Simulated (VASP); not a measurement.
Set up this calculation in VASP 6.6.1, as the native input.

* Task: band structure
* Functional: PBEsol
* Potentials or basis: VASP PAW PBE potentials, release 64 (In_d, Ga_d, N)
* Cutoff: 520 eV
* k mesh: 11 × 11 × 6
* Occupations: gaussian, width 0.02 eV
* Spin: no spin polarisation
* Further INCAR settings: ALGO = Normal; EDIFF = 1e-07; NBANDS = 26

The system is InGaN2.

```xyz
4
Lattice="3.3648 0.0000 0.0000 -1.6824 2.9140 0.0000 0.0000 0.0000 5.4787" Properties=species:S:1:pos:R:3 pbc="T T T"
In    1.6824    0.9713    2.7343
Ga    0.0000    1.9427    5.4737
N     1.6824    0.9713    4.7989
N     0.0000    1.9427    2.0595
```

The cell comes from a database or a generator and needn't be the stable form of this composition.

These files were run (other wordings do the same):

POSCAR

```
InGaN2
1.0
    3.3647748500      0.0000000000      0.0000000000
   -1.6823874200      2.9139805000      0.0000000000
    0.0000000000      0.0000000000      5.4786749400
In Ga N
1 1 2
Direct
    0.6666666700      0.3333333300      0.4990837100
    0.3333333300      0.6666666700      0.9990837100
    0.6666666700      0.3333333300      0.8759162900
    0.3333333300      0.6666666700      0.3759162900
```

INCAR.step1

```
SYSTEM = InGaN2
  PREC = Accurate
  ENCUT = 520
  EDIFF = 1E-7
  ISMEAR = 0
  SIGMA = 0.02
  LREAL = .False.
  LASPH = .True.
  NELM = 100
  ALGO = Normal
  ISIF = 2
  LWAVE = .False.
  LCHARG = .True.
  GGA = PS
  NBANDS = 26
```

KPOINTS.step1

```
regular mesh
0
Gamma
  11 11 6
  0 0 0
```

INCAR.step2

```
SYSTEM = InGaN2
  PREC = Accurate
  ENCUT = 520
  EDIFF = 1E-7
  ISMEAR = 0
  SIGMA = 0.05
  LREAL = .False.
  LASPH = .True.
  NELM = 100
  ALGO = Normal
  ISIF = 2
  LWAVE = .False.
  LCHARG = .False.
  GGA = PS
  NBANDS = 26
  ICHARG = 11
```

KPOINTS.step2

```
path GMKGALHA,LM,KH
10
line-mode
reciprocal
 0.0000000000  0.0000000000  0.0000000000  G
 0.5000000000  0.0000000000  0.0000000000  M

 0.5000000000  0.0000000000  0.0000000000  M
 0.3333333333  0.3333333333  0.0000000000  K

 0.3333333333  0.3333333333  0.0000000000  K
 0.0000000000  0.0000000000  0.0000000000  G

 0.0000000000  0.0000000000  0.0000000000  G
 0.0000000000  0.0000000000  0.5000000000  A

 0.0000000000  0.0000000000  0.5000000000  A
 0.5000000000  0.0000000000  0.5000000000  L

 0.5000000000  0.0000000000  0.5000000000  L
 0.3333333333  0.3333333333  0.5000000000  H

 0.3333333333  0.3333333333  0.5000000000  H
 0.0000000000  0.0000000000  0.5000000000  A

 0.5000000000  0.0000000000  0.5000000000  L
 0.5000000000  0.0000000000  0.0000000000  M

 0.3333333333  0.3333333333  0.0000000000  K
 0.3333333333  0.3333333333  0.5000000000  H
```

Potentials or basis: VASP PAW PBE potentials, release 64 (In_d, Ga_d, N).

Command:

```sh
$ cat potpaw_PBE.64/In_d/POTCAR potpaw_PBE.64/Ga_d/POTCAR potpaw_PBE.64/N/POTCAR > POTCAR
$ cp INCAR.step1 INCAR
$ cp KPOINTS.step1 KPOINTS
$ mpirun -np 1 vasp_std > vasp.out
$ cp INCAR.step2 INCAR
$ cp KPOINTS.step2 KPOINTS
$ mpirun -np 1 vasp_std > vasp.out
```

It gave:

```
Band gap on the k mesh  : 0.30 eV, direct
Band gap along the path : 0.30 eV, direct
```

Caveat: the log is that of the step along the path at fixed density, whose energy, stress, charges and moments have no meaning; spin-orbit coupling is left out, which moves the levels of the heavy elements.

Wall time 120 s on 1 thread of Intel(R) Xeon(R) Platinum 8488C (Sapphire Rapids), with other jobs on the host, peak memory 0.26 GiB.
